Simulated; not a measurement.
Level of theory: DFT PBE, scalar-relativistic, plane waves, PAW. Settings: cutoff 420 eV, Γ-centred meshes spaced at most about 0.3 Å⁻¹, and about 0.25 Å⁻¹ or finer for metals (2π included), Gaussian smearing. No spin polarisation in the final relaxations.

These are static total energies at zero pressure. All come from trial cells, and lower structures may exist.

Question: These unrelaxed guesses for AlP are each relaxed within their symmetry. Order them by the energy at which they end, lowest first.
A.

Space group Ibam (No. 72). a = 7.631 Å, b = 8.879 Å, c = 6.218 Å, α = 90.00°, β = 90.00°, γ = 90.00°
| atom | site | symmetry | x | y | z |
| --- | --- | --- | --- | --- | --- |
| Al | 8j | ..m | 0.8960 | 0.8449 | 0.5000 |
| Al | 4b | 222 | 0.0000 | 0.5000 | 0.2500 |
| P | 8j | ..m | 0.1040 | 0.3449 | 0.0000 |
| P | 4a | 222 | 0.0000 | 0.0000 | 0.2500 |

B.

Space group P1 (No. 1). a = 3.850 Å, b = 3.947 Å, c = 5.238 Å, α = 72.84°, β = 75.09°, γ = 85.24°
| atom | site | symmetry | x | y | z |
| --- | --- | --- | --- | --- | --- |
| Al | 1a | 1 | 0.3918 | 0.7216 | 0.5915 |
| Al | 1a | 1 | 0.1862 | 0.2781 | 0.4356 |
| P | 1a | 1 | 0.4318 | 0.6313 | 0.0522 |
| P | 1a | 1 | 0.8615 | 0.6910 | 0.2513 |

Answer: A (ends in Ibam, 0 meV/atom), B (ends in C2/m, 0.33 eV/atom).

Cells relaxed within their symmetry can be saddle points. The part of the Crystallography Open Database at hand lists AlP in space group No. 216, which no cell shown has. Some structure types and database cells were kept out of the candidates from the start, so a known form may be missing.

Time and hardware: of two of the runs behind this (PBE cell relaxation; inputs of 4 to 12 atoms), the shorter took 64 s of wall time and the longer 6 min, on one thread of Arm Neoverse V1. Launch command: `dft run input.yaml --threads 1 --pin off --max-ram 2560MiB --backend cpu --events-out ev --progress --plain --runs-dir out`. The hosts were shared, and the program was a development build.
